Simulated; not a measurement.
Rocksalt SrTe, relaxed with r2SCAN: it is cubic, Fm-3m (No. 225); conventional cell a = 6.706 Å, 37.69 Å³ an atom. Around Sr lie 6 Te at 3.35 Å; around Te lie 6 Sr at 3.35 Å. It was then strained (epitaxial in the xy plane), atoms relaxed again within the symmetry left. Unstrained, HSE06 gives 2.492 eV (Γ → X, 4×4×4 mesh), and the band edges keep their places in every row. The normal direction was relaxed to zero stress. Only one sign of strain is shown, since it lowers the symmetry, and equivalent edge states can then move with another slope on the other side. Stress is positive in compression. Calculated for a static, non-magnetic cell.

Axes as in this cell:
```xyz
2
Lattice="0.0000 3.3528 3.3528 3.3528 0.0000 3.3528 3.3528 3.3528 0.0000" Properties=species:S:1:pos:R:3 pbc="T T T"
Sr    0.0000    0.0000    0.0000
Te    3.3528    3.3528    3.3528
```

```tsv
strain (%)	ε	ΔE_g, HSE06 (eV)	Δσ_xx, r2SCAN (GPa)
+0.5	+0.0050	+0.018	-0.44
+2.0	+0.0200	+0.071	-1.59
+3.0	+0.0300	+0.106	-2.23
```

**Question.** Fit ΔE_g = a x + b x² to these rows by least squares, with x = ε.

**Answer.** The normal equations take Σx² = 1.325e-03, Σx³ = 3.512e-05, Σx⁴ = 9.706e-07, ΣxΔE = 4.690e-03 and Σx²ΔE = 1.243e-04, and give a = +3.59 eV, b = -2.0 eV; the largest residual is 0.000 eV.

**Question.** Fit the change of σ_xx in the same way.

**Answer.** Δσ_xx = -90.1 x + (527) x² GPa. The slope, 90 GPa, is the biaxial modulus of the film.

**Question.** Predict the withheld row at +2.69 % (x = +0.0269).

**Answer.** ΔE_g ≈ +3.59 × (+0.0269) + (-2.0) × (+0.0269)² = +0.095 eV, and Δσ_xx ≈ -2.04 GPa. The runs give +0.096 eV and -2.04 GPa, off by +0.001 eV and 0.00 GPa.

Spin-orbit coupling is left out, which matters wherever the heavy atoms make up the band edges.

Wall time of the runs with 2 atoms in the input: r2SCAN single point (5 runs), 1.9 to 14 s each; HSE06 single point (5 runs), 14 s to 2.6 min each. They ran on 2 to 4 threads of Arm Neoverse V1 (where recorded). This isn't a like-for-like benchmark. Some hosts were shared, so the times are rough. The program was a development build.
